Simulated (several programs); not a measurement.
MoTe2 (2H monolayer) from semi-empirical methods to plane-wave DFT

MoTe2 as a 2H monolayer, relaxed with r2SCAN in the unnamed code, was computed with several methods. In-plane lattice: a = 3.561 Å, b = 3.561 Å, γ = 120.0°; thickness between the outer nuclei 3.58 Å. Around Mo lie 6 Te at 2.73 Å; around Te lie 3 Mo at 2.73 Å. No spin polarisation and no zero-point or thermal motion.

```yaml
crystal:
  lattice:
    - [3.56136, 0.00000, 0.00000]
    - [-1.78068, 3.08423, 0.00000]
    - [0.00000, 0.00000, 31.53418]
  atoms:
    - { symbol: Mo, position: [0.33333, 0.66667, 0.28540] }
    - { symbol: Te, position: [0.66667, 0.33333, 0.34214] }
    - { symbol: Te, position: [0.66667, 0.33333, 0.22867] }
```
The sheet repeats along a and b alone.

Gaps and times are for a single point on this cell. Times are rough, from shared hosts (Arm Neoverse V1; Intel Xeon Platinum 8488C), and each method has its own mesh and cell size. PM6 (MOPAC), PM7 (MOPAC), GFN1-xTB (tblite), GFN2-xTB (tblite) treat a cluster of cells at its zone centre, which samples few k points: where these miss a band edge, the gap comes out too large for that reason alone. Gaps from k meshes are read at a limited set of points (mesh, symmetry points, PBE's band edges), so each method's own least gap may be somewhat smaller. xTB and the PM methods were fitted mostly to molecules, and can miss a solid's gap by electronvolts. Minimal bases can be far off for gaps. Times of the plane-wave ladder aren't listed, since it ran on unlike processors and cards. GLLB-SC's gap includes the derivative discontinuity. d marks a direct gap, i an indirect one (no mark: not told apart), a dash a value that wasn't computed or didn't pass its checks.

| method | kind | gap (eV) | atoms computed | processor time |
| --- | --- | --- | --- | --- |
| PM7 (MOPAC) | semi-empirical | 3.60 | cluster | – |
| GFN1-xTB (tblite) | tight binding | 0.79 | cluster | – |
| GFN2-xTB (tblite) | tight binding | 0.82 | cluster | – |
| PM6 (MOPAC) | semi-empirical | 3.61 | cluster | – |
| light PBE (260 eV and a coarse mesh) | light plane-wave | 1.04 d | 3 | 4.5 s |
| PBE | semilocal | 1.05 d | 3 | – |
| PBE/single zeta (GPAW) | small basis | 1.06 d | 3 | – |
| LDA | semilocal | 1.04 d | 3 | – |
| r2SCAN | semilocal | 1.12 d | 3 | – |
| GLLB-SC (GPAW) | model potential | 1.48 | 3 | – |
| PBE+SOC | semilocal | 0.91 d | 3 | – |
| HSE06 | hybrid | 1.45 d | 3 | – |
| PBE0 | hybrid | 2.10 d | 3 | – |
| r2SCANh | hybrid | 1.53 d | 3 | – |
| Hartree-Fock | exact exchange | 5.04 d | 3 | – |

Against HSE06 (1.45 eV) and with closed or daggered gaps left aside, the nearest gap at the points sampled is that of GLLB-SC (GPAW) (+0.03 eV) and the farthest that of Hartree-Fock (+3.59 eV). HSE06 is only a yardstick of convenience, and nearness to it can be luck.

Only the rows marked +SOC include spin-orbit coupling.
